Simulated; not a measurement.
An ordered 4-atom cell of Li₂IF on the rocksalt lattice (P4/mmm), relaxed with r2SCAN, was run in a PAW code under altered settings. All numbers are computed, without spin polarisation but where a row says otherwise.

```xyz
4
Lattice="3.8884 0.0000 0.0000 0.0000 3.8884 0.0000 0.0000 0.0000 5.1775" Properties=species:S:1:pos:R:3 pbc="T T T"
F     0.0000    0.0000    0.0000
Li    0.0000    0.0000    2.5888
I     1.9442    1.9442    2.5888
Li    1.9442    1.9442    0.0000
```

The base run's other keys:
```yaml
kpoints:
  mp_grid: { grid: [4, 4, 2] }
hamiltonian:
  xc: hse06
scf:
  occupations: { method: fixed }
  n_extra_bands: 5
```

It takes 12 iterations with 1545 plane waves at 420 eV and 12 k points, and leaves a mean stress of +0.01 GPa. The gap over this mesh is 5.280 eV. It ran on 4 threads of Arm Neoverse N1, on a shared host.

Outcomes, with energy and stress as changes against the base:
```tsv
setting	outcome	ΔF (meV/atom)	Δ mean stress (GPa)	gap on the mesh (eV)	iterations	wall time
PBE hybrid, exx coeff 0.35, omega 0.3 1/Å	converged	–	-0.1	5.397	12	14 s
basis.ecutrho_ratio: 12	converged	0.0	0.0	5.280	12	17 s
```
A dash marks a value that wasn't obtained or can't be compared. Stress is positive in compression. The base took 14 s. The base's mesh is coarse for a hybrid, so its own values aren't converged.

- PBE hybrid, exx coeff 0.35, omega 0.3 1/Å. That is 35 % exact exchange, screened with ω = 0.3 1/Å, against HSE06's 25 % screened at 0.208 1/Å. The mean stress moves by -0.1 GPa and the gap on the mesh by +0.118 eV (to 5.397). Totals of different functionals aren't comparable.

Within 1 meV an atom, 0.1 GPa and 0.005 eV of the base stay: basis.ecutrho_ratio: 12.

No spin-orbit coupling is included; it can move band edges with weight on the heavy atoms by tenths of an eV.

The stress of a hybrid is loosely converged in these runs.

The meshes of the hybrids are coarse, so their gaps aren't converged to the digits shown.
